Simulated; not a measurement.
# Two states of CoPdO$_{2}$

```
Pd Co O
1.0
     1.43611    2.52984   -0.01327
    -1.45776    2.54234   -0.01366
     0.00804   -1.72330    5.97146
Pd Co O
1 1 2
Direct
  0.91616 0.05457 0.95463
  0.49406 0.57668 0.48645
  0.14159 0.18858 0.32854
  0.99390 0.87106 0.63200
```

Level: PBE, with U_eff = 5.93 eV on Co d, U_eff = 2.12 eV on Pd d (all-electron-ortho-atomic projectors); 420 eV; 7×7×3 (shifted by 0.5, 0.5, 0.5 steps) mesh; fermi-dirac occupations (width 0.1 eV); the program, fixed geometry.

State A: no moments (collinear spin). State B: Co2 up (collinear spin).

Task: Which state is lower, and how do they differ?

Result: State A is lower by 40.9 meV an atom at zero smearing; in free energy at this smearing B lies +38.8 meV an atom from A.

```csv
state,free energy (meV/atom),largest moment in a small sphere (μB),net moment (μB/cell),gap on mesh (eV),pressure (GPa),largest force (eV/Å)
A,0.0,0.00,0.00,metal,9.5,8.74
B,38.8,1.75,2.03,metal,22.8,7.76
```

Origin: a strained cell with displaced atoms, so it need not be a known compound. Caveats: an odd electron count with no moments left, so an order that this cell can't hold may lie lower; the k mesh is coarse if the cell is a metal; atoms or cell far from equilibrium; another magnetic order, which this cell may not hold, can open a gap.

Run times: of two timed runs behind this (inputs of 4 atoms), the shorter took 81 s of wall time and the longer 1.7 min, on one thread (processor not recorded). The program was a development build.
